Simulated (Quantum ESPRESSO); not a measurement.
Input of a Quantum ESPRESSO 7.5 run:

File pw.in:

```
&CONTROL
  calculation = 'vc-relax'
  prefix = 'pwscf'
  outdir = './tmp'
  pseudo_dir = './pseudo'
  tprnfor = .true.
  tstress = .true.
  disk_io = 'low'
  nstep = 40
  forc_conv_thr = 0.0004
  etot_conv_thr = 1d-05
/
&SYSTEM
  ibrav = 0
  nat = 2
  ntyp = 2
  ecutwfc = 69
  nbnd = 27
  occupations = 'smearing'
  smearing = 'fd'
  degauss = 0.00367493
/
&ELECTRONS
  conv_thr = 4d-10
  electron_maxstep = 120
  mixing_beta = 0.5
/
&IONS
  ion_dynamics = 'bfgs'
/
&CELL
  cell_dynamics = 'bfgs'
  press = 50
  press_conv_thr = 0.3
/
ATOMIC_SPECIES
Pd   106.4200 Pd_ONCV_PBE-1.0.oncvpsp.upf
Au   196.9666 Au_ONCV_PBE-1.0.oncvpsp.upf
CELL_PARAMETERS angstrom
   3.0511124600    0.0000000000    0.0000000000
  -1.5255562300    2.6423409000    0.0000000000
   0.0000000000    0.0000000000    4.5750164600
ATOMIC_POSITIONS angstrom
Pd     0.0000000000    0.0000000000    2.2875082300
Au     1.5255562453    0.8807802912    0.0000000000
K_POINTS automatic
10 10 6 0 0 0
```

Potentials or basis: SSSP 1.3 efficiency PBE.

The run is started by

```console
$ OMP_NUM_THREADS=1 mpirun -n 2 pw.x -nk 2 -in pw.in > pw.out
```

(1) Predict the space group after relaxing (to 0.05 Å).

(2) What does it give for the relaxed cell?

## Answers

(1) P-6m2 (No. 187).

(2) a = 2.823 Å, b = 2.823 Å, c = 4.669 Å, α = 90.00°, β = 90.00°, γ = 120.00°.

Run time: the PBE cell relaxation behind this (2 atoms in its input) took 2.8 min of wall time on 2 MPI ranks of Arm Neoverse V1. The host was shared with other jobs, which can slow a run.
